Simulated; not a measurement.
The numbers come from plane-wave PAW DFT: PBE, with U_eff = 1.69 eV on Re d (all-electron-ortho-atomic projectors), collinear spin, 420 eV, 5×5×5 Γ-centred k points, gaussian occupations (width 0.0185 eV). Nothing was relaxed.

Computed maps in the lattice plane spanned by b (left to right, 5.98 Å, 18 points from zero) and c (bottom to top, 5.98 Å, 18 points from zero), 60° apart, at height 0.250 along a. The fields are smooth PAW ones with compensation charges, not the true ones near nuclei.

Valence density. Digits on a logarithmic scale: 0 up to 0.03 e/Å³, each further digit a factor of 1.6, 9 from 1.3 e/Å³ up:
```
556654333345665555
568986422357887655
579999642358999865
569999963347999975
457999975346899986
435799975444689986
433467865444467875
333345554444444554
445543333344433333
567775422345553223
578998642356776423
579889864358999643
479867985357999964
458976897446999985
346898897534799996
434689987533579986
433457776433356765
444344555434445555
```

Question: The cell is Ba2YReO6. Which atoms lie within 0.2 Å of this plane, and where (fractions of b and c)?

Answer: Ba at (0.25, 0.25), O at (0.76, 0.76), O at (0.76, 0.24), O at (0.24, 0.76). The whole cell:
```yaml
crystal:
  lattice:
    - [0.00000, 4.22794, 4.22794]
    - [4.22794, 0.00000, 4.22794]
    - [4.22794, 4.22794, 0.00000]
  atoms:
    - { symbol: Re, position: [0.00000, 0.00000, 0.00000] }
    - { symbol: Y, position: [0.50000, 0.50000, 0.50000] }
    - { symbol: Ba, position: [0.25000, 0.25000, 0.25000] }
    - { symbol: Ba, position: [0.75000, 0.75000, 0.75000] }
    - { symbol: O, position: [0.76372, 0.23628, 0.23628] }
    - { symbol: O, position: [0.23628, 0.76372, 0.76372] }
    - { symbol: O, position: [0.23628, 0.76372, 0.23628] }
    - { symbol: O, position: [0.76372, 0.23628, 0.76372] }
    - { symbol: O, position: [0.23628, 0.23628, 0.76372] }
    - { symbol: O, position: [0.76372, 0.76372, 0.23628] }
```

Magnetic state (reached from a saved solution, and it need not be the lowest): Re1 up.

Origin: a known structure type with other elements, at an estimated volume, so it need not be a known compound.

Timing: the run behind this (10 atoms in its input) needed 2.3 min of wall time on 2 threads (processor not recorded). The program was a development build.
